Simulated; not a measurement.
Computed with DFT PBE, scalar-relativistic, plane waves, PAW. Several structures of Be₃C were relaxed, and the powder pattern of one of them was computed from 10° to 70° in 2θ (λ = 1.5406 Å; lines under 1 % are left out).

Cu Kα1 powder pattern (kinematic, no thermal factors).
2θ (°) (relative intensity): 18.17 (100), 35.41 (58), 36.83 (26), 44.33 (19), 45.53 (53), 49.41 (7), 52.44 (33), 55.96 (4), 56.56 (23), 58.95 (18), 59.94 (8), 65.79 (6)

Question: Which structure gives it?
1.

```cif
data_structure
_symmetry_space_group_name_H-M 'P4_2/mmc'
_symmetry_Int_Tables_number 131
_cell_length_a 3.3401
_cell_length_b 3.3401
_cell_length_c 6.9948
_cell_angle_alpha 90.000
_cell_angle_beta 90.000
_cell_angle_gamma 90.000
_cell_volume 78.04
loop_
_atom_site_label
_atom_site_type_symbol
_atom_site_symmetry_multiplicity
_atom_site_Wyckoff_symbol
_atom_site_fract_x
_atom_site_fract_y
_atom_site_fract_z
_atom_site_occupancy
Be1 Be 4 i 0.50000 0.00000 0.17475 1
Be2 Be 2 a 0.00000 0.00000 0.00000 1
C1 C 2 e 0.00000 0.00000 0.75000 1
```

2.

```cif
data_structure
_symmetry_space_group_name_H-M 'Fmmm'
_symmetry_Int_Tables_number 69
_cell_length_a 3.4870
_cell_length_b 3.9810
_cell_length_c 9.7550
_cell_angle_alpha 90.000
_cell_angle_beta 90.000
_cell_angle_gamma 90.000
_cell_volume 135.42
loop_
_atom_site_label
_atom_site_type_symbol
_atom_site_symmetry_multiplicity
_atom_site_Wyckoff_symbol
_atom_site_fract_x
_atom_site_fract_y
_atom_site_fract_z
_atom_site_occupancy
Be1 Be 8 i 0.00000 0.00000 0.17855 1
Be2 Be 4 b 0.50000 0.00000 0.00000 1
C1 C 4 a 0.00000 0.00000 0.00000 1
```

3.

```cif
data_structure
_symmetry_space_group_name_H-M 'Pm-3m'
_symmetry_Int_Tables_number 221
_cell_length_a 3.4090
_cell_length_b 3.4090
_cell_length_c 3.4090
_cell_angle_alpha 90.000
_cell_angle_beta 90.000
_cell_angle_gamma 90.000
_cell_volume 39.62
loop_
_atom_site_label
_atom_site_type_symbol
_atom_site_symmetry_multiplicity
_atom_site_Wyckoff_symbol
_atom_site_fract_x
_atom_site_fract_y
_atom_site_fract_z
_atom_site_occupancy
Be1 Be 3 d 0.50000 0.00000 0.00000 1
C1 C 1 a 0.00000 0.00000 0.00000 1
```

Answer: 2. Its strongest line, at 2θ = 18.17°, has d = λ/(2 sin θ) = 4.878 Å and is the (0 0 2) reflection of the conventional Fmmm cell with a = 3.487 Å, b = 3.981 Å, c = 9.755 Å. The others have their strongest lines at 26.7° (1); 26.1° (3).

The cells needn't be stable.
